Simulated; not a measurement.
The calculation used DFT PBE, scalar-relativistic, plane waves, PAW. All cells share a 420 eV cutoff and Γ-centred k meshes spaced at most about 0.3 Å⁻¹ (about 0.25 or finer for metals, 2π included). No spin polarisation in the final relaxations.

All energies are static (0 K, no zero-point motion). All come from trial cells, and lower structures may exist.

Question: These unrelaxed guesses for Ga2Ge3O are each relaxed within their symmetry. Order them by the energy at which they end, lowest first.
A.

```cif
data_structure
_symmetry_space_group_name_H-M 'P6/mmm'
_symmetry_Int_Tables_number 191
_cell_length_a 4.4199
_cell_length_b 4.4199
_cell_length_c 6.3261
_cell_angle_alpha 90.000
_cell_angle_beta 90.000
_cell_angle_gamma 120.000
_cell_volume 107.03
loop_
_atom_site_label
_atom_site_type_symbol
_atom_site_symmetry_multiplicity
_atom_site_Wyckoff_symbol
_atom_site_fract_x
_atom_site_fract_y
_atom_site_fract_z
_atom_site_occupancy
Ga1 Ga 2 e 0.00000 0.00000 0.81928 1
Ge1 Ge 3 g 0.50000 0.00000 0.50000 1
O1 O 1 b 0.00000 0.00000 0.50000 1
```

B.

```cif
data_structure
_symmetry_space_group_name_H-M 'P4/mmm'
_symmetry_Int_Tables_number 123
_cell_length_a 3.7569
_cell_length_b 3.7569
_cell_length_c 8.4299
_cell_angle_alpha 90.000
_cell_angle_beta 90.000
_cell_angle_gamma 90.000
_cell_volume 118.98
loop_
_atom_site_label
_atom_site_type_symbol
_atom_site_symmetry_multiplicity
_atom_site_Wyckoff_symbol
_atom_site_fract_x
_atom_site_fract_y
_atom_site_fract_z
_atom_site_occupancy
Ga1 Ga 2 f 0.50000 0.00000 0.00000 1
Ge1 Ge 2 e 0.50000 0.00000 0.50000 1
Ge2 Ge 1 b 0.00000 0.00000 0.50000 1
O1 O 1 a 0.00000 0.00000 0.00000 1
```

C.

```cif
data_structure
_symmetry_space_group_name_H-M 'Cmmm'
_symmetry_Int_Tables_number 65
_cell_length_a 5.2240
_cell_length_b 8.6690
_cell_length_c 4.1766
_cell_angle_alpha 90.000
_cell_angle_beta 90.000
_cell_angle_gamma 90.000
_cell_volume 189.15
loop_
_atom_site_label
_atom_site_type_symbol
_atom_site_symmetry_multiplicity
_atom_site_Wyckoff_symbol
_atom_site_fract_x
_atom_site_fract_y
_atom_site_fract_z
_atom_site_occupancy
Ga1 Ga 4 f 0.25000 0.25000 0.50000 1
Ge1 Ge 4 i 0.50000 0.33341 0.00000 1
Ge2 Ge 2 d 0.00000 0.00000 0.50000 1
O1 O 2 b 0.50000 0.00000 0.00000 1
```

D.

```cif
data_structure
_symmetry_space_group_name_H-M 'P4mm'
_symmetry_Int_Tables_number 99
_cell_length_a 3.4884
_cell_length_b 3.4884
_cell_length_c 8.5037
_cell_angle_alpha 90.000
_cell_angle_beta 90.000
_cell_angle_gamma 90.000
_cell_volume 103.48
loop_
_atom_site_label
_atom_site_type_symbol
_atom_site_symmetry_multiplicity
_atom_site_Wyckoff_symbol
_atom_site_fract_x
_atom_site_fract_y
_atom_site_fract_z
_atom_site_occupancy
Ga1 Ga 1 a 0.00000 0.00000 0.00948 1
Ga2 Ga 1 b 0.50000 0.50000 0.49382 1
Ge1 Ge 1 a 0.00000 0.00000 0.67095 1
Ge2 Ge 1 a 0.00000 0.00000 0.32576 1
Ge3 Ge 1 b 0.50000 0.50000 0.83418 1
O1 O 1 b 0.50000 0.50000 0.16581 1
```

Answer: D (ends in P4mm, 0 meV/atom), C (ends in Cmmm, 146 meV/atom), B (ends in P4/mmm, 0.30 eV/atom), A (ends in P6/mmm, 0.47 eV/atom).

No dispersion correction is applied, so the spacing and binding between layers, chains or molecules are poorly described (P6/mmm), and this can change margins and order among such cells. Cells relaxed within their symmetry can be saddle points. Some types were kept out of the candidates beforehand, so the set may lack a known form.

Run times: 4 of the runs behind this (PBE cell relaxation; inputs of 6 atoms) took 2 to 8.1 min of wall time each, on one thread of Intel Xeon at 2.7 GHz. Launch command: `dft run input.yaml --threads 1 --pin off --max-ram 2560MiB --backend cpu --events-out ev --progress --plain --runs-dir out`. The hosts were shared, and the program was a development build.
